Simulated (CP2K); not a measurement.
# TePt: single point with PBE

The system is TePt.

```
Pt Te
1.0
     3.95488    0.00000    0.00000
    -1.97744    3.42502    0.00000
     0.00000    0.00000    3.85976
Pt Te
1 1
Direct
  0.00017 0.99351 0.99949
  0.67107 0.33011 0.49389
```

The cell comes from a database or a generator and needn't be the stable form of this composition.

The cell isn't the ideal one: atoms moved at random, drawn with an rms of 0.05 Å.

```yaml
Program: CP2K 2026.2
Task: single point
Functional: PBE
Potentials_or_basis: POTENTIAL_UZH Pt GTH-PBE-q18, Te GTH-PBE-q6; TZVP-MOLOPT-PBE-GTH basis
Density_cutoff: 6803 eV
k_mesh: 8 × 8 × 7
Occupations: fermi-dirac, width 0.05 eV
Spin: no spin polarisation
SCF_solver: diagonalisation with k points
Quickstep_method: GAPW_XC
EPS_DEFAULT: 1.0E-10
EPS_SCF: 1.0E-6
MAX_SCF: 100
SCF_GUESS: ATOMIC
k_points_reduced_by_the_point_group: yes
Mesh_centred_on_Gamma: yes
CHOLESKY: OFF
EPS_EIGVAL: 1.0E-7
MIXING_METHOD: BROYDEN_MIXING
MIXING_ALPHA: 0.4
NBUFFER: 8
NGRIDS: 4
Basis_sets: Pt TZVP-MOLOPT-PBE-GTH-q18, Te TZVP-MOLOPT-PBE-GTH-q6
Potentials: Pt GTH-PBE-q18 of POTENTIAL_UZH, Te GTH-PBE-q6 of POTENTIAL_UZH
ADDED_MOS: "[13]"
REL_CUTOFF_Ry: 60 Ry
MIXING_BETA_1/bohr: 1.5 1/bohr
CUTOFF_of_the_grids: 500 Ry
```

```json
{
  "Pressure": "-10.5 GPa",
  "Largest force": "0.035 eV/Å",
  "Band gap on the k mesh": "none (metal or under the smearing width)",
  "Mulliken charges": "Pt -0.28; Te +0.28 e",
  "Hirshfeld charges": "Pt -0.05; Te +0.05 e"
}
```

Forces on the atoms (eV/Å):
```
Pt  -0.011 -0.012  0.031
Te   0.011  0.012 -0.031
```

Stress tensor (GPa, compression positive):
```
 -8.82   0.08  -0.01
  0.08  -8.98  -0.01
 -0.01  -0.01 -13.64
```

Levels at points of the mesh, in eV from the Fermi level:
| k point | band 9 | band 10 | band 11 | band 12 | band 13 | band 14 | band 15 | band 16 |
| --- | --- | --- | --- | --- | --- | --- | --- | --- |
| (0.00, 0.00, 0.00) | -2.04 | -2.01 | -1.50 | 0.43 | 0.87 | 0.92 | 6.82 | 6.89 |
| (0.00, 0.50, 0.00) | -2.25 | -2.13 | -1.38 | -1.09 | 1.48 | 2.45 | 5.72 | 7.27 |
| (0.50, 0.00, 0.00) | -2.28 | -2.15 | -1.37 | -1.08 | 1.42 | 2.41 | 5.75 | 7.32 |
| (0.50, 0.50, 0.00) | -2.26 | -2.14 | -1.38 | -1.09 | 1.46 | 2.44 | 5.73 | 7.29 |

It took 74 s on 1 thread of Arm Neoverse V2, with other jobs on the host, peak memory 0.35 GiB.

Caveat: Mulliken charges move with the basis; the basis of atomic orbitals isn't converged, which shifts pressures, moduli and gaps. Spin-orbit coupling is left out, which matters for the levels of Pt, Te.
